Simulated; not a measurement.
Level of theory: DFT PBE, scalar-relativistic, plane waves, PAW. Cutoff 420 eV, Γ-centred meshes of about 0.25 Å⁻¹ or finer for metals and 0.3 Å⁻¹ for insulators (2π included), Gaussian smearing. No spin polarisation.

Relaxed structures of Zr2Ta3O2, with energies over the first row. Coordination counts Ta or Zr atoms around O (for each partner element, those within 1.25 times its shortest distance or 1.15 times the sum of covalent radii, where it is the nearest in units of that sum or under 1.3).

```
#    form                   sites  V (Å³/atom)  coordination  ΔE (meV/atom)
1  I4/mmm  Zr 4e; Ta 4e, 2a; O 4e         15.0           O 6              0
2  I4/mmm  Zr 4e; Ta 4e, 2a; O 4d         16.8           O 4            216
```

A further structure, relaxed alike:

```
Zr Ta O
1.0
     3.07579    0.00000    0.00000
    -1.53790    2.66371    0.00000
     0.00000    0.00000   13.21120
Zr Ta O
2 3 2
Direct
  0.66667 0.33333 0.40345
  0.33333 0.66667 0.59655
  0.33333 0.66667 0.18366
  0.66667 0.33333 0.81634
  0.00000 0.00000 0.00000
  0.00000 0.00000 0.28939
  0.00000 0.00000 0.71061
```

Question: Where does it fall in the ranking, and at what energy?

Answer: It is the highest, 349 meV/atom above row 1, with space group P-3m1 (No. 164) and 15.5 Å³/atom. Counting Ta or Zr atoms around O, this cell and row 1 both have O 6. Around Zr lie 3 O at 2.33 Å, 9 Zr at 3.08–3.11 Å and 3 Ta at 3.40 Å; Ta on a site of symmetry 3m is surrounded by 3 O at 2.26 Å, 9 Ta at 3.01–3.08 Å and 3 Zr at 3.40 Å; Ta on a site of symmetry -3m is surrounded by 12 Ta at 3.01–3.08 Å; O has 3 Ta at 2.26 Å and 3 Zr at 2.33 Å.

Spin–orbit coupling, which can matter for Ta, is left out. In I4/mmm at 15.0 Å³/atom, I4/mmm at 16.8 Å³/atom, P-3m1 an odd number of electrons in the primitive cell allows no gap without spin; a larger cell or a magnetic state could open one. Trial moments fell under 0.15 μB along the way in I4/mmm and P-3m1; another start might hold them. With atoms moved at random, row 1 came back. Row 2 and the further cell had no clear such test and can be saddle points.

Wall-clock times with 7 atoms in the input, where recorded: PBE single point (6 runs), 18 to 85 s each; PBE cell relaxation (3 runs), 2.3 to 8.5 min each. They ran on one thread of Intel Xeon at 2.7 GHz. Launch command: `dft run input.yaml --threads 1 --pin off --max-ram 2560MiB --backend cpu --events-out ev --progress --plain --runs-dir out`. The times give a sense of scale, and aren't a controlled comparison. The hosts were shared, and the program was a development build.
